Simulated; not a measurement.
An input:

```yaml
crystal:
  lattice:
    - [0.0, 1.9641418377, 1.9641418377]
    - [1.9641418377, 0.0, 1.9641418377]
    - [1.9641418377, 1.9641418377, 0.0]
  atoms:
    - { symbol: Si, position: [0.0, 0.0, 0.0] }
hamiltonian:
  xc: revpbe
  pseudopotentials:
    kind: paw
    paw:
      Si: "pseudopotentials/Si.paw"
basis:
  ecutwfc: 420
  fft_grid_basis: typed
kpoints:
  mp_grid: { grid: [16, 16, 16], shift: [0, 0, 0] }
magnetization:
  spin_polarized: false
scf:
  occupations: { method: fermi_dirac, width: 0.1 }
  lower_state_search: "off"
output:
  stress: true
```

Output

```
Engine: dft, x86_64-unknown-linux-gnu
Pseudopotentials: kind: paw
Pseudopotential: Si, paw, valence charge 4, recommended cutoff 420 eV (normal) 
Functional definition: revPBE
  parameter kappa = 1.245
  parameter beta = 0.06672455060314922
  exchange = pbe_x(kappa = kappa, mu = beta*pi^2/3)
  correlation = pbe_c(beta = beta)
Crystal: 1 atoms, lattice volume = 15.155 Å³
Basis set: ecut = 420 eV, 307 PW (Γ)
Bands: 6, of which v1, the nominal top of the filled ones, is band 2 counted from 1 (1 counted from 0)
Symmetry: 48 space group operations
Space group: Fm-3m (ITA 225), of the structure as read, at distance tolerance 2.5e-5 Å
k-points: 145 of 4096
Non-local potential: Si, projectors of the file, l = 0: 2, l = 1: 2, l = 2: 2
PAW form: soft (Blöchl's): semilocal exchange-correlation on the pseudo side does not see the compensation charge
PAW frozen core: Si, regenerated for the run's functional, and the local potential with it (the file was generated under x = pbe(κ = 0.804, μ = 0.2195149727645171), c = pbe(β = 0.06672455060314922))
PAW one-centre angular grid: Si, 110 points (default); XC on 64 Gauss nodes
Initial density: superposition of atomic densities (neutral atoms: chi_scale 0, normalization atom), corrected by the library's trained network
Initial wavefunctions: pseudopotential atomic-orbital guess
Functional: x = revpbe(κ = 1.245, μ = 0.2195149727645171), c = pbe(β = 0.06672455060314922)
SCF iter   1: F=—  HF=-637.475566 eV  |F-HF|=—  |Δ(HF+E_count)|=         —  Δρ=2.63e-3  dr2=9.17e-4  ethr=1.77e-3  ⟨swp⟩=4.9  Hψ=8090  notcnv=0
SCF iter   2: F=—  HF=-637.475393 eV  |F-HF|=—  |Δ(HF+E_count)|=   1.74e-4  Δρ=1.22e-3  dr2=1.90e-4  ethr=2.29e-5  ⟨swp⟩=1.3  Hψ=2083  notcnv=0
SCF iter   3: F=—  HF=-637.475364 eV  |F-HF|=—  |Δ(HF+E_count)|=   2.83e-5  Δρ=7.27e-5  dr2=7.93e-7  ethr=4.75e-6  ⟨swp⟩=2.0  Hψ=1132  notcnv=0
SCF iter   4: F=—  HF=-637.475364 eV  |F-HF|=—  |Δ(HF+E_count)|=   5.19e-8  Δρ=1.56e-5  dr2=1.68e-8  ethr=1.98e-8  ⟨swp⟩=2.0  Hψ=1128  notcnv=0
iter 5 did not close the SCF: its close was put off for the readings that it lacked (scf_convergence_deferred on its scf_iter line)
SCF iter   5: F=-637.475364 eV  HF=-637.475364 eV  |F-HF|=3.07e-11  |Δ(HF+E_count)|=   2.02e-8  Δρ=6.08e-7  dr2=1.81e-11  ethr=4.19e-10  ⟨swp⟩=2.0  Hψ=1126  notcnv=0
SCF iter   6: F=-637.475364 eV  HF=-637.475364 eV  |F-HF|=4.55e-13  |Δ(HF+E_count)|=  5.26e-11  Δρ=8.55e-8  dr2=9.69e-13  ethr=1.00e-12  ⟨swp⟩=1.0  Hψ=2153  notcnv=0
SCF 1 converged in 6 iterations: F = -637.475364 eV  dr2 = 9.69e-13
SCF converged after 6 iterations
Free energy (F): -637.475364 eV
Harris-Foulkes:  -637.475364 eV  (|F-HF|=4.55e-13)
Internal energy: -637.458470 eV  (E = F + TS)
E sigma→0 (E₀):  -637.466917 eV
Entropy (-TS):   -0.016895 eV (-16.895 meV/atom)
Fermi energy:    10.198724 eV
--- Per-component energies (eV) ---
  E_band       = 18.509539
  E_kinetic    = 39.972463
  E_local      = 1.542584  (includes V_loc(G=0)·N_el)
  E_nonlocal   = 24.827816
  E_hartree    = 0.480405
  E_xc         = -55.691269
  E_vxc        = -47.244688  (∫ρ·V_xc dr)
  E_paw        = -514.120144  (= ΣΔE_a)
  E_vpaw       = -1.549454  (= ΣTr[D̂ρ^β])
  E_aug_tail   = 0.000007  (compensation charges beyond the density's cutoff)
  E_ewald      = -134.451366
  E_core_change = -0.018965  (= ΣΔE_core)
  E_smearing   = -0.016895  (= −TS)
  E_closure    = 0.000000  (closes the sum)
  Σ components = -637.475364   (vs F -637.475364, Δ=0.00e0)
--- Stress (GPa, compression-positive) ---
       -2.800588      -0.000000       0.000000
       -0.000000      -2.800588       0.000000
       -0.000000       0.000000      -2.800588
  P = ⅓ Tr σ = -2.8006 GPa (-28.006 kbar)
```

Run time: the revPBE equation of state behind this needed 0.82 s on 2 threads of Intel Xeon Platinum 8488C (Sapphire Rapids). The host was shared, and the program was a development build.
